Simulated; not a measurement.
# YbAs₄Rh₅: reading a single point

```xyz
10
Lattice="7.3013 0.0362 -0.0950 -3.6193 6.3658 0.0759 -0.0495 0.0171 3.7573" Properties=species:S:1:pos:R:3 pbc="T T T"
Rh   -1.4911    5.1336    1.9258
Rh   -0.0619    2.4532    1.8091
As    5.1737    1.2453    1.8713
As    2.0860    1.1979    1.9363
As    3.6611    4.0092    1.7144
As    0.0296    4.2836    0.0539
Yb   -3.6434    6.3696    3.8116
Rh    2.2186    3.0736    0.0207
Rh    5.0216    2.9451   -0.0452
Rh    3.6358    0.4224   -0.0354
```

Level: PBEsol, collinear spin; 420 eV; 3×3×5 (shifted by 0.5, 0, 0.5 steps) mesh; fermi-dirac occupations (width 0.1 eV); the program, fixed geometry.

The state carries no moments; the state need not be the lowest.

Electronic structure: It is a metal, with about 6.6 states/eV a cell as the mean within 0.25 eV of the Fermi level, mostly Rh d (49 %), As p (23 %) and Yb f (15 %).
Stress: The pressure is -9.5 GPa (compression positive), so with the atoms held at these fractions the cell would first shrink; the forces are large, so a full relaxation may end otherwise. The principal stresses -10.9, -10.1, -7.4 GPa differ, so its shape would change too.
Forces: The largest is on As5: 1.15 eV/Å, components (-0.49, 0.18, 1.02). It makes 115° with the line to a nearest neighbour, Rh8 at 2.41 Å.
Charges: Bader charges in e: Yb +1.42, As -0.16 to +0.10, Rh -0.34 to -0.14. In the mean Yb gives up most and Rh takes most.
Formation energy: -0.58 eV an atom against the elements' usual phases (free molecules for gases, crystals otherwise, with no correction for O₂ or N₂), so it is bound against them; other compounds may still compete. Relaxing would lower it.
Contacts: As–Rh at 2.41 Å: least valence density 0.57 e/Å³ and ELF 0.46 there. Rh–Rh at 2.81 Å: least valence density 0.31 e/Å³ and ELF 0.26 there. Yb–As at 2.96 Å: least valence density 0.20 e/Å³ and ELF 0.14 there. These are pseudo-fields; inside the PAW spheres they differ from the all-electron ones.

Origin: a cell with a point defect, so it need not be a known compound. Caveats: the k mesh is coarse if the cell is a metal; f levels without a U or exact exchange are poorly placed.

The run behind this (10 atoms in its input) took 3.3 min on 2 threads (processor not recorded). The program was a development build.
